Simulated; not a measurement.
Two states of KCuF₃

```xyz
10
Lattice="0.0000 4.0522 4.0522 4.0522 0.0000 4.0522 4.0522 4.0522 0.0000" Properties=species:S:1:pos:R:3 pbc="T T T"
Cu    0.0000    0.0000    0.0000
Cu    4.0522    4.0522    4.0522
F     2.0261    4.0522    4.0522
F     6.0783    4.0522    4.0522
F     4.0522    2.0261    4.0522
F     4.0522    6.0783    4.0522
F     4.0522    4.0522    2.0261
F     4.0522    4.0522    6.0783
K     2.0261    2.0261    2.0261
K     6.0783    6.0783    6.0783
```

Level: PBE, with U_eff = 4.99 eV on atom 1 d, U_eff = 4.99 eV on atom 2 d (all-electron-ortho-atomic projectors); 420 eV; 5×5×5 Γ-centred mesh; fermi-dirac occupations (width 0.1 eV); the program, fixed geometry.

State A: Cu1 up, Cu2 up (collinear spin). State B: Cu1 up, Cu2 down (collinear spin).

Question: Compare the two self-consistent states.

Answer: State B is lower by 1.8 meV an atom at zero smearing.

```
state  free energy (meV/atom)  largest moment in a small sphere (μB)  net moment (μB/cell)  gap on mesh (eV)  pressure (GPa)  largest force (eV/Å)
    A                     1.8                                   0.80                  2.00              1.13             2.9                  1.18
    B                     0.0                                   0.76                  0.00              1.31             2.8                  1.23
```

Origin: a known structure type with other elements, at an estimated volume, so it need not be a known compound. Caveats: the state breaks the symmetry of the cell; an odd or shifted mesh can miss the band edges, so this level's true gap may be smaller.

Timing: of two timed runs behind this (inputs of 10 atoms), the shorter took 84 s of wall time and the longer 2 min, on 2 threads (processor not recorded). The program was a development build.
